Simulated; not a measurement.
# MoWS4: the cost of one run

Method: DFT PBEsol+U (U_eff = 7 eV on Mo d, W d), plane waves, PAW, no spin–orbit coupling unless a run says so.

## Step 1: Starting point

It takes space group P3m1 (No. 156, trigonal). Conventional cell: a = 3.185 Å, b = 3.185 Å, c = 21.614 Å, α = 90.00°, β = 90.00°, γ = 120.00°. Around Mo (site symmetry 3m) lie 6 S at 2.41 Å. S (site symmetry 3m) is surrounded by 3 W at 2.41 Å. S (site symmetry 3m) has 3 Mo at 2.41 Å as nearest neighbours. W (site symmetry 3m) is surrounded by 6 S at 2.41 Å.

Structure file:

```xyz
6
Lattice="3.1849 0.0000 0.0000 -1.5924 2.7582 0.0000 0.0000 0.0000 21.6141" Properties=species:S:1:pos:R:3 pbc="T T T"
Mo    0.0000    1.8388    3.2655
S     0.0000    1.8388   11.3019
S     1.5924    0.9194    1.7153
S     1.5924    0.9194    4.8163
S     0.0000    1.8388    8.1840
W     1.5924    0.9194    9.7433
```

An earlier series on this cell reached its lowest free state from «antiferromagnetic site moments held at first, then free», perhaps among other starts.

## Step 2: Ferrimagnetic site moments held at first, then free

input.yaml reads:

```yaml
crystal:
  lattice:
    - [3.18488881, 0.0, 0.0]
    - [-1.5924444, 2.75819462, 0.0]
    - [0.0, 0.0, 21.61407786]
  atoms:
    - { symbol: Mo, position: [0.3333333333, 0.6666666667, 0.15108382], spin: 1.81 }
    - { symbol: S, position: [0.3333333333, 0.6666666667, 0.52289728] }
    - { symbol: S, position: [0.6666666667, 0.3333333333, 0.07936176] }
    - { symbol: S, position: [0.6666666667, 0.3333333333, 0.22283273] }
    - { symbol: S, position: [0.3333333333, 0.6666666667, 0.37864326] }
    - { symbol: W, position: [0.6666666667, 0.3333333333, 0.45078614], spin: -0.4 }
basis:
  ecutwfc: 420
  ecutrho_ratio: 4
kpoints:
  mp_grid: { grid: [7, 7, 1] }
hamiltonian:
  xc: pbesol
  hubbard:
    sites: [{ site: 0, l: d, u_eff: 7.0 }, { site: 5, l: d, u_eff: 7.0 }]
scf:
  occupations: { method: gaussian, width: 0.05 }
  lower_state_search: "off"
  max_iter: 150
output:
  forces: true
  stress: true
  eigenvalues: true
  populations: true
  hubbard: { sites: [{ site: 0, l: d }, { site: 5, l: d }] }
magnetization:
  spin_polarized: true
  spin_locking: { lock_spins: true, n_iters: 12 }
```

The lock is temporary (n_iters 12) and is released on the way.

On the command line:

```bash
$ dft run input.yaml --threads 4 --pin off --max-ram 6144MiB --backend cpu --events-out ev --progress --plain --runs-dir out
```

Q: Estimate wall time and peak memory on 4 threads of Intel Xeon at 2.60GHz (Ice Lake), shared host.

About 12 s, with a peak of 0.65 GiB.
